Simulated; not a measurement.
# Relaxing an invented Si2Sn3 structure

All numbers below come from DFT PBE, scalar-relativistic, plane waves, PAW. Cutoff 420 eV, Gaussian smearing, Γ-centred meshes. Cell and atoms relax first on a coarse mesh, the cell is then made exact in the group found at 0.06 to 0.08 Å, and last on a converged mesh; the steps can't lower the symmetry of their start. No spin polarisation.

The guess for Si2Sn3 was proposed by analogy with related compounds (R-3m, No. 166). Its size is a guess.

```
CELL_PARAMETERS angstrom
2.12500 1.22687 17.33333
-2.12500 1.22687 17.33333
0.00000 -2.45374 17.33333
ATOMIC_POSITIONS crystal
Si 0.77500 0.77500 0.77500
Si 0.82500 0.82500 0.82500
Si 0.22500 0.22500 0.22500
Si 0.17500 0.17500 0.17500
Sn 0.02500 0.02500 0.02500
Sn 0.97500 0.97500 0.97500
Sn 0.62500 0.62500 0.62500
Sn 0.57500 0.57500 0.57500
Sn 0.37500 0.37500 0.37500
Sn 0.42500 0.42500 0.42500
```

The zero of energy is the elements' standard structures at the same level; no fitted shifts are applied. The references include grey tin.

Q: Describe the relaxed structure.

A: The symmetry stays R-3m (No. 166). The volume per atom grows by 9.2 %, from 27.1 to 29.6 Å³. The shortest distance goes from 2.60 Å (Si–Si and Sn–Sn) to 2.37 Å (Si–Si). Conventional cell: a = 4.364 Å, c = 53.861 Å. Si on its first site has 1 Si at 2.37 Å and 3 Sn at 2.66 Å; Si on its second site has 1 Si at 2.37 Å and 3 Si at 2.60 Å; Sn on its first site has 4 Sn at 2.78–2.84 Å; Sn on its second site is surrounded by 4 Sn at 2.78–2.87 Å; Sn on its third site is surrounded by 3 Si at 2.66 Å and 1 Sn at 2.87 Å.

```xyz
10
Lattice="2.1818 1.2596 17.9537 -2.1818 1.2596 17.9537 0.0000 -2.5193 17.9537" Properties=species:S:1:pos:R:3 pbc="T T T"
Si    0.0000    0.0000   42.2035
Si    0.0000    0.0000   44.5729
Si    0.0000    0.0000   11.6576
Si    0.0000    0.0000    9.2882
Sn    0.0000    0.0000    1.4192
Sn    0.0000    0.0000   52.4418
Sn    0.0000    0.0000   33.3183
Sn    0.0000    0.0000   30.4527
Sn    0.0000    0.0000   20.5428
Sn    0.0000    0.0000   23.4084
```

Q: How does it come out in energy, and is it a metal?

A:

- Formation energy: +0.16 eV/atom
- Gap on the 12×12×12 mesh of the 10-atom cell: 0 eV (a metal)

The separate elements lie lower, so it is unstable against them.

The last run used Gaussian smearing of 0.10 eV. A structure relaxed within its symmetry needn't be a true minimum.

Run times: of two of the runs behind this (PBE cell relaxation; inputs of 10 atoms), the shorter took 62 s of wall time and the longer 1.9 min, on 1 to 4 threads of Arm Neoverse V2 or Intel Xeon Platinum 8488C (Sapphire Rapids). Launch command of the longer: `dft run input.yaml --threads 4 --pin off --max-ram 10240MiB --backend cpu --events-out ev --progress --plain --runs-dir out`. The hosts were shared, so the times are rough. The program was a development build.
